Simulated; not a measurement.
## Structures of BaNb₃: which is lowest?

Plane-wave DFT with scalar-relativistic PAW potentials, cutoff 420 eV, Γ-centred meshes chosen by cell and gap, Gaussian smearing with energies taken to zero width. Every cell was relaxed (cell and atoms) in a run of its own, within the symmetry of its start. Functional: PBE.

Relaxed structures (starts from databases or built by putting these elements on another compound's sites):
A. Pm-3m, 4 atoms in the computed cell, a = 4.449 Å; sites (symmetry × multiplicity) Ba m-3m × 1, Nb 4/mm.m × 3; start: built
B. I4/mmm, 4 atoms in the computed cell, a = 4.200 Å, c = 9.723 Å; sites (symmetry × multiplicity) Ba 4/mmm × 2, Nb -4m2 × 4 + 4/mmm × 2; start: built
C. Pm-3n, 8 atoms in the computed cell, a = 5.532 Å; sites (symmetry × multiplicity) Ba m-3. × 2, Nb -4m.2 × 6; start: built

**Question.** Rank them by energy. Could pressure change the order?

**Answer.**
```tsv
structure	group	E − E(lowest) (meV/atom)	V (Å³/atom)	gap on mesh (eV)
C	Pm-3n	0.0	21.17	0.00
B	I4/mmm	111	21.44	0.00
A	Pm-3m	214	22.02	0.00
```

C is lowest, 111 meV/atom under B. The lowest is also the densest of these, so pressure wouldn't bring one of the others in at first order. Other structures may lie lower than all of these, and vibrations aren't counted.

Spin-orbit coupling is left out, which matters for the bands of heavy elements.

Timing: 3 timed runs behind this (PBE cell relaxation; inputs of 4 to 8 atoms) took 30 s to 4.4 min of wall time each, on one thread of Arm Neoverse V2. Launch command: `dft run input.yaml --threads 1 --pin off --max-ram 2560MiB --backend cpu --events-out ev --progress --plain --runs-dir out`. The hosts were shared, and the program was a development build.
